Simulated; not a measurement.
## Two states of Cd$_{2}$H$_{2}$I$_{2}$O$_{8}$F

```yaml
crystal:
  lattice:
    - [4.92072, -0.13345, -0.04616]
    - [2.62071, -6.14261, -0.11571]
    - [0.06470, -0.10441, -6.70006]
  atoms:
    - { symbol: I, position: [0.77005, 0.39361, 0.64003] }
    - { symbol: I, position: [0.15875, 0.61118, 0.14614] }
    - { symbol: Cd, position: [0.45728, 0.00008, 0.89404] }
    - { symbol: Cd, position: [0.46728, 0.99899, 0.39848] }
    - { symbol: O, position: [0.70246, 0.11255, 0.64516] }
    - { symbol: O, position: [0.81806, 0.88475, 0.14608] }
    - { symbol: O, position: [0.04067, 0.31578, 0.43264] }
    - { symbol: O, position: [0.35606, 0.69292, 0.93210] }
    - { symbol: O, position: [0.57053, 0.31595, 0.42808] }
    - { symbol: O, position: [0.89004, 0.68111, 0.93045] }
    - { symbol: O, position: [0.20649, 0.17202, 0.14798] }
    - { symbol: O, position: [0.38220, 0.82792, 0.64452] }
    - { symbol: H, position: [0.04268, 0.33115, 0.13784] }
    - { symbol: H, position: [0.36475, 0.67270, 0.64192] }
    - { symbol: F, position: [0.00513, 0.76171, 0.53722] }
```

Single point with r2SCAN. Cutoff 500 eV, PAW datasets, 4×3×3 (shifted by 0, 0, 0.5 steps) k mesh, fermi-dirac filling (width 0.1 eV). The cell carries a charge of -1 e on a uniform background.

State A: O5 up, O9 up (collinear spin). State B: no moments (collinear spin).

Task: Which state is lower, and how do they differ?

Result: State A is lower by 29.5 meV an atom at zero smearing; in free energy at this smearing B lies +24.9 meV an atom from A.

```tsv
state	free energy (meV/atom)	largest moment in a small sphere (μB)	net moment (μB/cell)	gap on mesh (eV)	pressure (GPa)	largest force (eV/Å)
A	0.0	0.59	1.97	0.13	n/a	5.05
B	24.9	0.00	0.00	0.08 (under the smearing)	n/a	6.01
```

Origin: a cell with a point defect, so it need not be a known compound. Caveats: the k mesh is coarse if the cell is a metal; atoms or cell far from equilibrium; charged cell with a uniform background; the gap is not wide against the smearing; the input typed no starting moments.

Time and hardware: of two timed runs behind this (inputs of 15 atoms), the shorter took 2.5 min of wall time and the longer 3.7 min, on 2 threads (processor not recorded). The program was a development build.
